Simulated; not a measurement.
# Structures of BaC3: which is lowest?

Plane-wave DFT with scalar-relativistic PAW potentials, cutoff 420 eV, Γ-centred meshes chosen by cell and gap, Gaussian smearing with energies taken to zero width. Every cell was relaxed (cell and atoms) in a run of its own, within the symmetry of its start. Functional: PBE.

Relaxed structures (starts from databases or built by putting these elements on another compound's sites):
A. R-3c, 8 atoms in the computed cell, a = 5.361 Å, c = 19.814 Å; sites (symmetry × multiplicity) Ba -3. × 6, C .2 × 18; start: built
B. P6_3/mmc, 8 atoms in the computed cell, a = 5.539 Å, c = 6.336 Å; sites (symmetry × multiplicity) Ba -6m2 × 2, C mm2 × 6; start: built

Problem. Rank them by energy. Could pressure change the order?

Solution.
```tsv
structure	group	E − E(lowest) (meV/atom)	V (Å³/atom)	gap on mesh (eV)
A	R-3c	0.0	20.55	1.70
B	P6_3/mmc	137	21.04	1.25
```

A is lowest, 137 meV/atom under B. The lowest is also the densest of these, so pressure wouldn't bring one of the others in at first order. Other structures may lie lower than all of these, and vibrations aren't counted.

Spin-orbit coupling is left out, which matters for the bands of heavy elements.

Of two timed runs behind this (PBE cell relaxation; inputs of 8 atoms), the shorter needed 40 s of wall time and the longer 49 s, on one thread of Arm Neoverse V1. Launch command: `dft run input.yaml --threads 1 --pin off --max-ram 2560MiB --backend cpu --events-out ev --progress --plain --runs-dir out`. The hosts were shared, so the times are rough. The program was a development build.
